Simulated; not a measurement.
Input and output of a single-point calculation on ZrO2 on the sites of the anatase structure (relaxed group I4_1/amd) (HSE06). The cell was relaxed beforehand with r2SCAN.

```yaml
crystal:
  lattice:
    - [-2.006959894, 2.006959894, 5.3474582335]
    - [2.006959894, -2.006959894, 5.3474582335]
    - [2.006959894, 2.006959894, -5.3474582335]
  atoms:
    - { symbol: Zr, position: [0.0, 0.0, 0.0] }
    - { symbol: Zr, position: [0.75, 0.25, 0.5] }
    - { symbol: O, position: [0.9513746424, 0.4513746424, 0.5] }
    - { symbol: O, position: [0.2013746424, 0.2013746424, 0.0] }
    - { symbol: O, position: [0.5486253576, 0.0486253576, 0.5] }
    - { symbol: O, position: [0.7986253576, 0.7986253576, 0.0] }
kpoints:
  mp_grid: { grid: [6, 6, 6] }
  band_path:
    path:
      - [0.0, 0.0, 0.0]
      - [0.0, 0.0, 0.5]
      - [0.25, 0.25, 0.25]
      - [0.0, 0.5, 0.0]
      - [0.5, 0.5, -0.5]
      - [0.2852145866, 0.7147854134, -0.2852145866]
      - [-0.2852145866, 0.2852145866, 0.2852145866]
      - [-0.0704291731, 0.0704291731, 0.5]
      - [0.5, 0.5, -0.0704291731]
      - [0.15, 0.15, -0.15]
    npoints: 1
hamiltonian:
  xc: hse06
scf:
  occupations: { method: fixed }
  n_extra_bands: 5
output:
  forces: true
  stress: true
  eigenvalues: true
  write_density: true
  write_potential: true
  elf: true
  volumetric_format: npy
```

In the abridged output below, numbers in square brackets stand for lines, or ends of lines, that were taken out.
```
scf.n_extra_bands = 5 over 24 filled bands (N_el = 48.0): the run solves 29 bands
Functional definition: HSE06
Crystal: 6 atoms, lattice volume = 86.156 Å³
[1]
Symmetry: 16 space group operations
Space group: I41/amd (ITA 141)
k-points: 30 of 216
[warm-up without exact exchange]
SCF 1 stopped early in 3 iterations: F = -10648.012397 eV  dr2 = 2.35e-4
[exact exchange on]
Exchange kernel: α = 0.2500, screened, ω = 0.2079 Å⁻¹, Wigner–Seitz truncation, v(0) = 1046.8333 eV·Å³, q-mesh 6×6×6
SCF 2 stopped early in 7 iterations: F = -10652.252901 eV  dr2 = 8.58e-6
hybrid outer 1: dexx = +3.374e-2 eV, tail = 4.88e-5 eV
SCF 3 converged in 5 iterations: F = -10652.252755 eV  dr2 = 2.43e-9
hybrid outer 2: dexx = +2.525e-6 eV, tail = 1.45e-8 eV, Δε = 2.21e-3 eV, ΔF = 1.59e-3 eV/Å
NSCF: frozen V_eff on 10 k-points, pencils in batches of 32, up to order 128
Free energy (F): -10652.252755 eV
[2]
--- Forces (eV/Å), atoms counted from 1 ---
[3]
--- Stress (GPa, compression-positive) ---
       -1.720596       0.000000       0.000000
        0.000000      -1.720596       0.000000
        0.000000       0.000000      -2.209764
  P = ⅓ Tr σ = -1.8837 GPa (-18.837 kbar)
--- Band table (eV; the first three rows and the last of 30) ---
[4]
```

The rows of the band table are 0: (0, 0, 0) = Γ, 1: (0, 0, 1/6), 2: (0, 0, 1/3), 29: (-1/2, -1/2, -1/2) = M.

Q: Fill in the blanks. They hold the forces, the Fermi energy and the band table, cutoff and plane waves at Γ.

A:
```
[1]
Basis set: ecut = 420 eV, 1661 PW (Γ)
[2]
Fermi energy:    5.806688 eV
[3]
  atom   1  Zr      0.00000      0.00000      0.00000
  atom   2  Zr      0.00000      0.00000      0.00000
  atom   3  O       0.00000      0.00000    -0.09718
  atom   4  O       0.00000      0.00000    -0.09718
  atom   5  O       0.00000      0.00000      0.09718
  atom   6  O       0.00000      0.00000      0.09718
[4]
  k-point 0: bands = […, 4.2897, 5.0181, 5.4685, 5.4685, 5.5081, 5.5081, 11.3548, 12.5320, 13.0453, 13.9960, …]
  k-point 1: bands = […, 4.6479, 4.7669, 4.8105, 4.9130, 5.3046, 5.6903, 12.2948, 12.6159, 13.1851, 13.4653, …]
  k-point 2: bands = […, 3.6196, 3.7290, 4.3857, 5.3169, 5.3182, 5.7695, 12.4983, 12.7363, 13.1764, 13.2030, …]
  k-point 29: bands = […, 4.7116, 4.7116, 5.1391, 5.1391, 5.8067, 5.8067, 11.8943, 11.8943, 13.9133, 13.9133, …]
```
The trailing digits, and the zero of the energies, depend on the potentials and thresholds.

With HSE06 the valence top lies at M and the conduction bottom at Γ, 5.55 eV higher; the smallest vertical gap, at Γ–M (0.33 of the way from Γ), is 5.78 eV. The gap is the least over the mesh and the extra points. The mean pressure at these positions is -1.9 GPa, compression counted positive. The stress of a hybrid is loosely converged here. The largest force is 0.10 eV/Å.

Wall time 69 s on 1 × NVIDIA H100 80GB HBM3 with 2 threads of AMD EPYC 7R13 Processor (Zen 3) (shared host), load about 2.2 per core; peak host memory 4.5 GiB.

All values are calculated for a non-magnetic cell, which may be hypothetical.
